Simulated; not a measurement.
The calculation used an electronic-structure code, DFT PBE, scalar-relativistic, plane waves, PAW. All cells share a 420 eV cutoff and Γ-centred k meshes spaced at most about 0.3 Å⁻¹ (about 0.25 or finer for metals, 2π included). No spin polarisation.

These are static total energies at zero pressure.

**Question.** Order these relaxed structures of Ba4N by energy, lowest first, with the energy over the lowest of them.
A.

Space group Pm-3m (No. 221). a = 5.914 Å, b = 5.914 Å, c = 5.914 Å, α = 90.00°, β = 90.00°, γ = 90.00°
| atom | site | symmetry | x | y | z |
| --- | --- | --- | --- | --- | --- |
| Ba | 3c | 4/mm.m | 0.0000 | 0.5000 | 0.5000 |
| Ba | 1a | m-3m | 0.0000 | 0.0000 | 0.0000 |
| N | 1b | m-3m | 0.5000 | 0.5000 | 0.5000 |

B.

Space group P-43m (No. 215). a = 6.673 Å, b = 6.673 Å, c = 6.673 Å, α = 90.00°, β = 90.00°, γ = 90.00°
```
atom  site  symmetry       x       y       z
  Ba    4e       .3m  0.2150  0.2150  0.2150
   N    1a      -43m  0.0000  0.0000  0.0000
```

**Answer.** B (0 meV/atom), A (222 meV/atom). Counting Ba atoms around N (those within 1.25 times the shortest such distance or 1.15 times the sum of covalent radii): B has N 4; A has N 6. Both come from invented guesses.

A magnetic state wasn't ruled out in cells without spin, among them P-43m, Pm-3m. Cells relaxed within their symmetry can be saddle points. Some types were kept out of the candidates beforehand, so the set may lack a known form.
